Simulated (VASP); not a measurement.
# TiN (a cell with a defect) in VASP: relaxation of cell and atoms with PBEsol

Aim: the relaxation of cell and atoms of TiN (a cell with a defect) with PBEsol.

All numbers are computed with VASP 6.6.1; they aren't measurements. Logs are shortened: lines on timing, memory, paths and dates and some standing lists are left out, and cuts for length are marked.

## (1) Starting point

The cell holds a defect, 6 atoms: a = 4.240 Å, b = 4.240 Å, c = 4.240 Å, α = 90.00°, β = 90.00°, γ = 90.00°.

The cell was built by a generator and needn't be a form met in nature.

## (2) Relaxation of cell and atoms, PBEsol

INCAR reads:

```
PREC     = Accurate       # precision mode
ENCUT    = 600            # plane-wave cutoff, eV
EDIFF    = 1E-6           # SCF threshold, eV
ISMEAR   = 1              # smearing method
SIGMA    = 0.2            # smearing width, eV
LREAL    = False          # projectors in reciprocal space
LASPH    = True           # aspherical terms in the spheres
NELM     = 60             # most SCF steps
ALGO     = Normal         # electronic algorithm
ISIF     = 3              # what is computed and relaxed
LWAVE    = False          # write WAVECAR
LCHARG   = False          # write CHGCAR
GGA      = PS             # functional
IBRION   = 2              # ionic algorithm
NSW      = 40             # ionic steps
EDIFFG   = -0.02          # ionic threshold
KPAR     = 4
```

KPOINTS reads:

```
Automatic mesh
0
Gamma
  10 10 10
```

POSCAR reads:

```
TiN
1.0
    4.2400000000      0.0000000000      0.0000000000
    0.0000000000      4.2400000000      0.0000000000
    0.0000000000      0.0000000000      4.2400000000
Ti N
3 3
Direct
    0.0000000000      0.5000000000      0.5000000000
    0.5000000000      0.0000000000      0.5000000000
    0.5000000000      0.5000000000      0.0000000000
    0.5000000000      0.0000000000      0.0000000000
    0.0000000000      0.5000000000      0.0000000000
    0.0000000000      0.0000000000      0.5000000000
```

Potentials or basis: VASP PAW PBE potentials, release 64 (Ti_sv, N).

The run is started by

```sh
> cat potpaw_PBE.64/Ti_sv/POTCAR potpaw_PBE.64/N/POTCAR > POTCAR
> mpirun -np 4 vasp_std > vasp.out
```

OUTCAR:

```text
PREC = Accurate
   ENCUT = 600
   EDIFF = 1E-6
   ISMEAR = 1
   LREAL = False
   LASPH = True
   NELM = 60
   ISIF = 3
   GGA = PS
   IBRION = 2
   NSW = 40
   EDIFFG = -0.02

 ion  position               nearest neighbor table
   1  0.000  0.500  0.500-   5 2.12   6 2.12   5 2.12   6 2.12
   2  0.500  0.000  0.500-   4 2.12   6 2.12   4 2.12   6 2.12
   3  0.500  0.500  0.000-   4 2.12   5 2.12   4 2.12   5 2.12
   4  0.500  0.000  0.000-   2 2.12   3 2.12   2 2.12   3 2.12
   5  0.000  0.500  0.000-   1 2.12   3 2.12   1 2.12   3 2.12
   6  0.000  0.000  0.500-   1 2.12   2 2.12   1 2.12   2 2.12

  LATTYP: Found a simple cubic cell.
 ALAT       =     4.2400000000

  Lattice vectors:

 A1 = (   4.2400000000,   0.0000000000,   0.0000000000)
 A2 = (   0.0000000000,   4.2400000000,   0.0000000000)
 A3 = (   0.0000000000,   0.0000000000,   4.2400000000)

Analysis of symmetry for initial positions (statically):
=====================================================================
 Subroutine PRICEL returns:
 Original cell was already a primitive cell.

 Routine SETGRP: Setting up the symmetry group for a
 simple cubic supercell.

 Subroutine GETGRP returns: Found 48 space group operations
 (whereof 48 operations were pure point group operations)
 out of a pool of 48 trial point group operations.

The static configuration has the point symmetry O_h .

Analysis of symmetry for dynamics (positions and initial velocities):
=====================================================================
 Subroutine PRICEL returns:
 Original cell was already a primitive cell.

 Routine SETGRP: Setting up the symmetry group for a
 simple cubic supercell.

 Subroutine GETGRP returns: Found 48 space group operations
 (whereof 48 operations were pure point group operations)
 out of a pool of 48 trial point group operations.

The dynamic configuration has the point symmetry O_h .

 Subroutine INISYM returns: Found 48 space group operations
 (whereof 48 operations are pure point group operations),
 and found     1 'primitive' translations

----------------------------------------------------------------------------------------

                                     Primitive cell

  volume of cell :      76.2250

  direct lattice vectors                    reciprocal lattice vectors
     4.240000000  0.000000000  0.000000000     0.235849057  0.000000000  0.000000000
     0.000000000  4.240000000  0.000000000     0.000000000  0.235849057  0.000000000
     0.000000000  0.000000000  4.240000000     0.000000000  0.000000000  0.235849057

  length of vectors
     4.240000000  4.240000000  4.240000000     0.235849057  0.235849057  0.235849057

  position of ions in fractional coordinates (direct lattice)
     0.000000000  0.500000000  0.500000000
     0.500000000  0.000000000  0.500000000
     0.500000000  0.500000000  0.000000000
     0.500000000  0.000000000  0.000000000
     0.000000000  0.500000000  0.000000000
     0.000000000  0.000000000  0.500000000

  ion indices of the primitive-cell ions
   primitive index   ion index
                 1           1
                 2           2
                 3           3
                 4           4
                 5           5
                 6           6

----------------------------------------------------------------------------------------

 KPOINTS: Automatic mesh

Automatic generation of k-mesh.
 Grid dimensions read from file:
 generate k-points for:   10   10   10

 Generating k-lattice:

  Cartesian coordinates                     Fractional coordinates (reciprocal lattice)
     0.023584906  0.000000000  0.000000000     0.100000000  0.000000000  0.000000000
     0.000000000  0.023584906  0.000000000     0.000000000  0.100000000  0.000000000
     0.000000000  0.000000000  0.023584906     0.000000000  0.000000000  0.100000000

  Length of vectors
     0.023584906  0.023584906  0.023584906

  Shift w.r.t. Gamma in fractional coordinates (k-lattice)
     0.000000000  0.000000000  0.000000000

 Subroutine IBZKPT returns following result:
 ===========================================

 Found     56 irreducible k-points:

 Following reciprocal coordinates:
            Coordinates               Weight
  0.000000  0.000000  0.000000      1.000000
  0.100000  0.000000  0.000000      6.000000
  0.200000  0.000000  0.000000      6.000000
  0.300000  0.000000  0.000000      6.000000
  0.400000  0.000000  0.000000      6.000000
  0.500000  0.000000  0.000000      3.000000
[... 16 lines left out ...]
  0.200000  0.100000  0.100000     24.000000
  0.300000  0.100000  0.100000     24.000000
 [... further k-points ...]
   k-points           NKPTS =     56   k-points in BZ     NKDIM =     56   number of bands    NBANDS=     30
   number of dos      NEDOS =    301   number of ions     NIONS =      6
   total plane-waves  NPLWV =  46656
   dimension x,y,z NGX =    36 NGY =   36 NGZ =   36
   dimension x,y,z NGXF=    72 NGYF=   72 NGZF=   72
   ions per type =               3   3
   NGX,Y,Z   is equivalent  to a cutoff of  14.12, 14.12, 14.12 a.u.
   NGXF,Y,Z  is equivalent  to a cutoff of  28.23, 28.23, 28.23 a.u.
 SYSTEM =  unknown system
   PREC   = accura    normal or accurate (medium, high low for compatibility)
   ISTART =      0    job   : 0-new  1-cont  2-samecut
   ICHARG =      2    charge: 1-file 2-atom 10-const
   ISPIN  =      1    spin polarized calculation?
   LNONCOLLINEAR =      F non collinear calculations
   LSORBIT =      F    spin-orbit coupling
   LASPH  =      T    aspherical Exc in radial PAW
   ENCUT  =  600.0 eV  44.10 Ry    6.64 a.u.   8.47  8.47  8.47*2*pi/ulx,y,z
   NELM   =     60;   NELMIN=  2; NELMDL= -5     # of ELM steps
   EDIFF  = 0.1E-05   stopping-criterion for ELM
   LREAL  =      F    real-space projection
   EDIFFG = -.2E-01   stopping-criterion for IOM
   NSW    =     40    number of steps for IOM
   IBRION =      2    ionic relax: 0-MD 1-quasi-New 2-CG
   NFREE  =      1    steps in history (QN), initial steepest desc. (CG)
   ISIF   =      3    stress and relaxation
   ISYM   =      2    0-nonsym 1-usesym 2-fastsym
   POTIM  = 0.5000    time-step for ionic-motion
   TEBEG  =    0.0;   TEEND  =   0.0 temperature during run
   PSTRESS=    0.0 pullay stress
   NELECT =      51.0000    total number of electrons
   NUPDOWN=      -1.0000    fix difference up-down
   EMIN   =  10.00;   EMAX   =-10.00  energy-range for DOS
   EFERMI =   0.00;   METHOD = LEGACY
   ISMEAR =     1;   SIGMA  =   0.20  broadening in eV -4-tet -1-fermi 0-gaus
   EFERMI_NEDOS =   21; number of points for ismear=-14 and -15
   IALGO  =     38    algorithm
   IMIX   =      4    mixing-type and parameters
     AMIX     =   0.40;   BMIX     =  1.00
     AMIX_MAG =   1.60;   BMIX_MAG =  1.00
  volume/ion in A,a.u.               =      12.70        85.73
  Fermi-wavevector in a.u.,A,eV,Ry     =   1.431855  2.705814 27.894782  2.050209
  Thomas-Fermi vector in A             =   2.551546
   LORBIT       =      0    0 simple, 1 ext, 2 COOP (PROOUT), +10 PAW based schemes
   GGA     = PS    functional components
   LHFCALC =     F    Hartree Fock is set to
   AEXX    =    0.0000 exact exchange contribution
   IVDW    =     0    specifies the selected vdW correction
   LEPSILON=     F    determine dielectric tensor
   LRPA    =     F    only Hartree local field effects (RPA)
 conjugate gradient relaxation of ions
 non-spin polarized calculation
 Methfessel and Paxton  Order N= 1 SIGMA  =   0.20
  energy-cutoff  :      600.00
  volume of cell :       76.23
 maximum number of plane-waves:      2562
 NGX is ok and might be reduce to    36
   NGX = 17   NGY = 17   NGZ = 17

--------------------------------------- Ionic step        1  -------------------------------------------

 number of electron      50.9999988 magnetization

 Free energy of the ion-electron system (eV)
  ---------------------------------------------------
  ext. energy  EPLUGINS =         0.00000000
  ---------------------------------------------------
  free energy    TOTEN  =       -55.18537700 eV

  energy without entropy =      -55.18595452  energy(sigma->0) =      -55.18556951

------------------------ aborting loop because EDIFF is reached ----------------------------------------

  FORCE on cell =-STRESS in cart. coord.  units (eV):
  Direction    XX          YY          ZZ          XY          YZ          ZX
  --------------------------------------------------------------------------------------
  -------------------------------------------------------------------------------------
  Total       -9.2489980     -9.2489980     -9.2489980      0.0000000     -0.0000000      0.0000000
  in kB     -194.4051204   -194.4051204   -194.4051204      0.0000000     -0.0000000      0.0000000
  external PRESSURE =    -194.4051204 kB  Pullay stress =       0.0000000 kB
[... 105 lines left out ...]
  energy  without entropy=      -55.7228070241  energy(sigma->0) =      -55.72144131

--------------------------------------- Ionic step        4  -------------------------------------------

 number of electron      51.0000006 magnetization

 Free energy of the ion-electron system (eV)
  ---------------------------------------------------
  ext. energy  EPLUGINS =         0.00000000
  ---------------------------------------------------
  free energy    TOTEN  =       -55.72109577 eV

  energy without entropy =      -55.72317943  energy(sigma->0) =      -55.72179033

 E-fermi :   7.3258     XC(G=0): -12.1448

 val. band max:        7.3156299350   @ k =   0.5000   0.4000   0.3000
 cond. band min:       7.3310577148   @ k =   0.3000   0.2000   0.0000
 fundamental gap:      0.0154277798
 Fermi energy:         7.3257736484

 k-point     1 :       0.0000    0.0000    0.0000
  band No.  band energies     occupation
      1     -49.0564      2.00000
      2     -48.9144      2.00000
      3     -48.9144      2.00000
      4     -25.6445      2.00000
      5     -25.6445      2.00000
      6     -25.6445      2.00000
[... 781 lines left out ...]
     29       9.3038     -0.00000
     30       9.4056     -0.00000

 [... further k-points ...]

------------------------ aborting loop because EDIFF is reached ----------------------------------------

  FORCE on cell =-STRESS in cart. coord.  units (eV):
  Direction    XX          YY          ZZ          XY          YZ          ZX
  --------------------------------------------------------------------------------------
  -------------------------------------------------------------------------------------
  Total       -0.0354867     -0.0354867     -0.0354867      0.0000000      0.0000000     -0.0000000
  in kB       -0.8331655     -0.8331655     -0.8331655      0.0000000      0.0000000     -0.0000000
  external PRESSURE =      -0.8331655 kB  Pullay stress =       0.0000000 kB
[... 21 lines left out ...]
  FREE ENERGIE OF THE ION-ELECTRON SYSTEM (eV)
  ---------------------------------------------------
  free  energy   TOTEN  =       -55.7210957718 eV

  energy  without entropy=      -55.7231794349  energy(sigma->0) =      -55.72179033

 reached required accuracy - stopping structural energy minimisation
```

It took 2.4 min on 4 MPI ranks of Intel Xeon Platinum 8559C (Emerald Rapids), shared host; peak memory 0.29 GiB.

What came out:

```yaml
Free_energy: -55.7211 eV
Relaxed_volume: 11.37 Å³/atom
Relaxed_cell: a = 4.086 Å, b = 4.086 Å, c = 4.086 Å, α = 90.00°, β = 90.00°, γ = 90.00°
Space_group_after_relaxing_to_0.05_Å: Pm-3m (No. 221)
Energy_gained_by_relaxing: 89.3 meV/atom
Ionic_steps: 4
Pressure_after_relaxing: -0.1 GPa
Band_gap_on_the_k_mesh: none (metal or under the smearing width)
```

The path:
| step | energy change (eV) | largest force (eV/Å) | pressure (GPa) | volume (Å³) |
| --- | --- | --- | --- | --- |
| 1 | 0.0000 | 0.0000 | -19.44 | 76.23 |
| 2 | 0.2144 | 0.0000 | 34.27 | 60.45 |
| 3 | -0.5354 | 0.0000 | -0.62 | 68.41 |
| 4 | -0.5357 | 0.0000 | -0.08 | 68.24 |

Final structure:
```cif
data_structure
_symmetry_space_group_name_H-M 'P 1'
_symmetry_Int_Tables_number 1
_cell_length_a 4.0865
_cell_length_b 4.0865
_cell_length_c 4.0865
_cell_angle_alpha 90.000
_cell_angle_beta 90.000
_cell_angle_gamma 90.000
_cell_volume 68.24
loop_
_atom_site_label
_atom_site_type_symbol
_atom_site_fract_x
_atom_site_fract_y
_atom_site_fract_z
_atom_site_occupancy
Ti1 Ti 0.00000 0.50000 0.50000 1
Ti2 Ti 0.50000 0.00000 0.50000 1
Ti3 Ti 0.50000 0.50000 0.00000 1
N1 N 0.50000 0.00000 0.00000 1
N2 N 0.00000 0.50000 0.00000 1
N3 N 0.00000 0.00000 0.50000 1
```

Caveat: the PAW data sets were made with another functional, which shifts forces and pressure a little.
